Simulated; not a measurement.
Input

```yaml
crystal:
  lattice:
    - [-1.7379403969, 1.7379403969, 1.7379403969]
    - [1.7379403969, -1.7379403969, 1.7379403969]
    - [1.7379403969, 1.7379403969, -1.7379403969]
  atoms:
    - { symbol: Li, position: [0.0, 0.0, 0.0] }
hamiltonian:
  xc: r2scan
  pseudopotentials:
    kind: paw
    paw:
      Li: "pseudopotentials/Li.paw"
basis:
  ecutwfc: 500
  fft_grid_basis: typed
kpoints:
  mp_grid: { grid: [13, 13, 13], shift: [0, 0, 0] }
magnetization:
  spin_polarized: false
scf:
  occupations: { method: fermi_dirac, width: 1.0 }
  lower_state_search: "off"
output:
  stress: true
```

Output

```
band count auto-derived: 8 (N_el = 3.0; filled up to band 2; 6 by the electrons, moments and atoms)
Engine: dft, aarch64-unknown-linux-gnu
Pseudopotentials: kind: paw
Pseudopotential: Li, paw, valence charge 3, recommended cutoff 500 eV (meta_gga) 
Functional definition: r2SCAN
  parameter k0 = 0.174
  parameter k1 = 0.065
  parameter a1 = 4.9479
  exchange = r2scan_x(k0 = k0, k1 = k1, a1 = a1)
  correlation = r2scan_c
Crystal: 1 atoms, lattice volume = 20.997 Å³
Basis set: ecut = 500 eV, 555 PW (Γ), exchange–correlation on 96×96×96 points (64 copies of the dense FFT grid, shifted against one another)
Bands: 8, of which v1, the nominal top of the filled ones, is band 2 counted from 1 (1 counted from 0)
Symmetry: 48 space group operations
Space group: Im-3m (ITA 229), of the structure as read, at distance tolerance 2.8e-5 Å
k-points: 84 of 2197
Non-local potential: Li, projectors of the file, l = 0: 3, l = 1: 2, l = 2: 1
PAW form: soft (Blöchl's): semilocal exchange-correlation on the pseudo side does not see the compensation charge
PAW one-centre angular grid: Li, 302 points (default); XC on 327 of its mesh's 2665 points in the sphere
Initial density: superposition of atomic densities (neutral atoms: chi_scale 0, normalization atom), corrected by the library's trained network
Initial wavefunctions: pseudopotential atomic-orbital guess
Functional: x = r2scan, c = r2scan; τ floored in thin density (d = 2e-4 eV/Å³)
SCF iter   1: F=-205.736405 eV  HF=-205.741370 eV  |F-HF|=4.97e-3  |Δ(HF+E_count)|=         —  Δρ=1.69e-3  dr2=1.83e-4  dr2_τ=3.90e-4  ethr=1.77e-3  ⟨swp⟩=4.8  Hψ=4542  notcnv=0
SCF iter   2: F=-205.737022 eV  HF=-205.737043 eV  |F-HF|=2.13e-5  |Δ(HF+E_count)|=   4.33e-3  Δρ=7.58e-4  dr2=4.21e-5  dr2_τ=3.95e-6  ethr=6.11e-6  ⟨swp⟩=2.0  Hψ=1660  notcnv=0
SCF iter   3: F=-205.737033 eV  HF=-205.737031 eV  |F-HF|=2.14e-6  |Δ(HF+E_count)|=   1.21e-5  Δρ=5.28e-5  dr2=2.43e-7  dr2_τ=2.63e-7  ethr=1.40e-6  ⟨swp⟩=2.2  Hψ=829  notcnv=0
iter 4 did not close the SCF: its close was put off for the readings that it lacked (scf_convergence_deferred on its scf_iter line)
SCF iter   4: F=-205.737033 eV  HF=-205.737033 eV  |F-HF|=9.25e-9  |Δ(HF+E_count)|=   2.39e-6  Δρ=1.36e-5  dr2=1.18e-8  dr2_τ=2.63e-9  ethr=8.10e-9  ⟨swp⟩=2.0  Hψ=952  notcnv=0
iter 5 did not close the SCF: its close was put off for the readings that it lacked (scf_convergence_deferred on its scf_iter line)
SCF iter   5: F=-205.737033 eV  HF=-205.737033 eV  |F-HF|=2.90e-9  |Δ(HF+E_count)|=   1.37e-8  Δρ=2.60e-6  dr2=4.32e-10  dr2_τ=3.76e-11  ethr=3.92e-10  ⟨swp⟩=2.1  Hψ=918  notcnv=0
SCF iter   6: F=-205.737033 eV  HF=-205.737033 eV  |F-HF|=3.00e-11  |Δ(HF+E_count)|=   2.74e-9  Δρ=5.31e-7  dr2=1.65e-11  dr2_τ=1.13e-12  ethr=1.44e-11  ⟨swp⟩=1.0  Hψ=1975  notcnv=0
SCF 1 converged in 6 iterations: F = -205.737033 eV  dr2 = 1.65e-11
SCF converged after 6 iterations
Free energy (F): -205.737033 eV
Harris-Foulkes:  -205.737033 eV  (|F-HF|=3.00e-11)
Internal energy: -204.664215 eV  (E = F + TS)
E sigma→0 (E₀):  -205.200624 eV
Entropy (-TS):   -1.072819 eV (-1072.819 meV/atom)
Fermi energy:    0.800671 eV
--- Per-component energies (eV) ---
  E_band       = -94.484002
  E_kinetic    = 21.616625
  E_local      = -133.362125  (includes V_loc(G=0)·N_el)
  E_nonlocal   = -33.351275
  E_hartree    = 39.665125
  E_xc         = -9.567410
  E_vxc        = -13.711893  (∫ρ·V_xc dr)
  E_paw        = -21.821382  (= ΣΔE_a)
  E_vpaw       = -15.882684  (= ΣTr[D̂ρ^β])
  E_aug_tail   = -0.000098  (compensation charges beyond the density's cutoff)
  E_vtau       = 0.877163  (kinetic-family band-sum trace: ∫τ·v_τ [+ j·A + Jᵃ·Aᵃ] dr)
  E_ewald      = -67.843673
  E_smearing   = -1.072819  (= −TS)
  E_closure    = -0.000000  (closes the sum)
  Σ components = -205.737033   (vs F -205.737033, Δ=0.00e0)
--- Stress (GPa, compression-positive) ---
        1.527757       0.000000      -0.000000
        0.000000       1.527757       0.000000
       -0.000000      -0.000000       1.527757
  P = ⅓ Tr σ = 1.5278 GPa (15.278 kbar)
```

Command:

```sh
dft run input.yaml --threads 2 --pin off --max-ram 5120MiB --backend cpu --events-out ev --progress --plain --runs-dir out
```

On 2 threads of Arm Neoverse V1 (shared host) this took about 1.2 s of wall time and 2.2 s of CPU time, with 0.27 GiB at the peak.
